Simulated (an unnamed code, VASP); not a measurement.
## BP in VASP and in the unnamed code

```
B P
1.0
     3.20598    0.00000    0.00000
    -1.60299    2.77646    0.00000
     0.00000    0.00000   28.00000
B P
1 1
Direct
  0.33333 0.66667 0.50000
  0.66667 0.33333 0.50000
```

The cell was built by a generator and needn't be a form met in nature.

Alike in both runs: functional PBE; dispersion D3(BJ); k mesh 12 × 12 × 1; occupations gaussian, width 0.02 eV; no spin polarisation.

The unnamed code relaxed the structure, and its values are those at the end. VASP's run is a single point on that final structure, the one shown.

|  | VASP | unnamed code |
| --- | --- | --- |
| version | VASP 6.6.1 | unnamed code |
| potentials or method | VASP PAW PBE potentials, release 64 (B, P) | scalar-relativistic, plane waves, PAW |
| plane-wave cutoff (eV) | 520 | 420 |
| valence electrons in the cell | 8 | 8 |

|  | VASP | unnamed code | unnamed code less VASP |
| --- | --- | --- | --- |
| gap on the k mesh at the Fermi level (eV) | 0.90 | 0.89 | -0.011 |
| least direct gap on the mesh (eV) | 0.90 | 0.89 | -0.011 |

With one functional, cell and mesh, what is left measures potentials, basis and numerics. The unnamed code warned: «structure_snapped_to_symmetry».

As with any semilocal functional, this PBE gap is likely too small.
